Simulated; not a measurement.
## B₂O₃, settings compared

Launch command:

```bash
dft run input.yaml --threads 1 --pin off --max-ram 2560MiB --backend cpu --events-out ev --progress --plain --runs-dir out
```

input.yaml:

```yaml
crystal:
  lattice:
    - [2.089793, 3.61962, 0.0]
    - [-2.089793, 3.61962, 0.0]
    - [0.0, -2.413077, 3.762301]
  atoms:
    - { symbol: B, position: [0.35596, 0.35596, 0.06788] }
    - { symbol: B, position: [0.14404, 0.14404, 0.43212] }
    - { symbol: B, position: [0.64404, 0.64404, 0.93212] }
    - { symbol: B, position: [0.85596, 0.85596, 0.56788] }
    - { symbol: O, position: [0.5526, 0.9474, 0.75] }
    - { symbol: O, position: [0.25, 0.5526, 0.75] }
    - { symbol: O, position: [0.9474, 0.25, 0.75] }
    - { symbol: O, position: [0.4474, 0.0526, 0.25] }
    - { symbol: O, position: [0.75, 0.4474, 0.25] }
    - { symbol: O, position: [0.0526, 0.75, 0.25] }
  symmetry: { tolerance: 0.0003 }
kpoints:
  mp_grid: { grid: [5, 5, 5], shift: [0, 0, 0] }
magnetization:
  spin_polarized: false
scf:
  occupations: { method: fermi_dirac, width: 0.052 }
hamiltonian:
  pseudopotentials: { kind: paw }
  xc: pbe
basis:
  ecutwfc: 420
output:
  forces: true
  stress: true
  eigenvalues: true
  write_density: true
  write_potential: true
  elf: true
  volumetric_format: npy
```

Origin of the cell: a known structure type with other elements, at an estimated volume, so it need not be a known compound.

Output of this run (shortened):

```
Warning: crystal.lattice misses the space group found at crystal.symmetry.tolerance 3.0e-4 in a digit that the deck types, which is why this is a warning: making the lattice exact moves one o […]
Pseudopotentials: kind: paw
Pseudopotential: B, paw, valence charge 3, recommended cutoff 420 eV (normal), B.paw
Pseudopotential: O, paw, valence charge 6, recommended cutoff 420 eV (normal), O.paw
Functional definition: PBE
  exchange = pbe_x(kappa = kappa, mu = beta*pi^2/3)
  correlation = pbe_c(beta = beta)
Crystal: 10 atoms, lattice volume = 56.918 Å³
Basis set: ecut = 420 eV, 1117 PW (Γ), exchange–correlation on 60×60×60 points (8 copies of the dense FFT grid, shifted against one another)
Bands: 34, of which v1, the nominal top of the filled ones, is band 24 counted from 1 (23 counted from 0)
Symmetry: 12 space group operations
Space group: R-3c (ITA 167), of the structure as read, at distance tolerance 1.2e-3 Å
[… 5 lines left out …]
Initial density: superposition of atomic densities (neutral atoms: chi_scale 0, normalization atom), corrected by the library's trained network
Functional: x = pbe(κ = 0.804, μ = 0.219515), c = pbe(β = 0.066725)
SCF iter   1: F=—  HF=-4026.077310 eV  Δρ=7.30e-3  dr2=2.35e-2  defer=6
SCF iter   2: F=—  HF=-4026.071588 eV  Δρ=2.70e-3  dr2=1.67e-3  defer=67
SCF iter   3: F=—  HF=-4026.071871 eV  Δρ=1.20e-3  dr2=3.16e-4  defer=67
SCF iter   4: F=—  HF=-4026.071957 eV  Δρ=3.81e-4  dr2=1.77e-5  defer=67
SCF iter   5: F=—  HF=-4026.071969 eV  Δρ=5.26e-5  dr2=3.56e-7  defer=67
SCF iter   6: F=-4026.071970 eV  HF=-4026.071970 eV  Δρ=3.56e-6  dr2=2.73e-9
SCF 1 converged in 6 iterations: F = -4026.071970 eV  dr2 = 2.73e-9
SCF converged after 6 iterations
Free energy (F): -4026.071970 eV
Harris-Foulkes:  -4026.071970 eV  (|F-HF|=2.70e-9)
Internal energy: -4026.071970 eV  (E = F + TS)
E sigma→0 (E₀):  -4026.071970 eV
Fermi energy:    14.328063 eV
--- Per-component energies (eV) ---
  E_band       = 130.831033
  E_kinetic    = 1262.801941
  E_local      = -1568.130307  (includes V_loc(G=0)·N_el)
  E_nonlocal   = 330.215205
  E_hartree    = 527.462347
  E_xc         = -572.763856
  E_vxc        = -721.005222  (∫ρ·V_xc dr)
  E_paw        = -1265.003913  (= ΣΔE_a)
  E_vpaw       = -227.988565  (= ΣTr[D̂ρ^β])
  E_aug_tail   = 0.015024  (compensation charges beyond the density's cutoff)
  E_ewald      = -2740.668412
  E_smearing   = -0.000000  (= −TS)
  Σ components = -4026.071970   (vs F -4026.071970, Δ=0.00e0)
--- Forces (eV/Å), atoms counted from 1 ---
  atom   1  B     -0.000000     0.000000     0.647449
  atom   2  B     -0.000000    -0.000000    -0.647449
  atom   3  B      0.000000    -0.000000    -0.647449
  atom   4  B      0.000000     0.000000     0.647449
  atom   5  O      2.040983    -0.000000     0.000000
  atom   6  O     -1.020492     1.767543    -0.000001
  atom   7  O     -1.020492    -1.767543     0.000001
  atom   8  O     -2.040983     0.000000    -0.000000
  atom   9  O      1.020492    -1.767543     0.000001
  atom  10  O      1.020492     1.767543    -0.000001
  max |Σ_I F_I| component: 6.66e-16 eV/Å
--- Stress (GPa, compression-positive) ---
        4.776039       0.000000       0.000000
        0.000000       4.776039       0.000007
        0.000000       0.000007      22.615017
  P = ⅓ Tr σ = 10.7224 GPa (107.224 kbar)
```

The same input was run again with these changes:

1. `scf.algorithm` default → density_mixing; `hamiltonian.xc` pbe → r2scan
2. `scf.n_extra_bands` default → 8
3. `basis.ecutwfc` 420 → "14.7 Ry"; `hamiltonian.dispersion` default → d3bjatm; `scf.eigensolver.kind` default → davidson
4. `kpoints.mp_grid.grid` [5, 5, 5] → [2, 2, 2]; `scf.lower_state_search` default → standard

| run | end | SCF iterations | P (GPa) | max force component (eV/Å) | moment (μB) | ΔE(σ→0) (meV/atom) |
| --- | --- | --- | --- | --- | --- | --- |
| base | converged | 6 | 10.72 | 2.041 | – | 0 |
| 1 | converged | 7 | 3.17 | 2.173 | – | – |
| 2 | converged | 6 | 10.72 | 2.041 | – | 0.00 |
| 3 | converged | 6 | 17.12 | 1.315 | – | – |
| 4 | converged | 6 | 10.51 | 2.161 | – | 8.02 |

Energies are compared only where functional, datasets, charge and starting cell are the same.

Not properties of the system: run 3 (too coarse or loose: `basis.ecutwfc` = "14.7 Ry"), run 4 (too coarse or loose: `kpoints.mp_grid.grid` = [2, 2, 2]).

Run 1: the cutoff lies below the datasets' advice.
Run 3: the cutoff lies below the datasets' advice.

The base run ran for 2.7 s of wall time on 1 CPU thread(s) of a shared host, from the program's own first density.
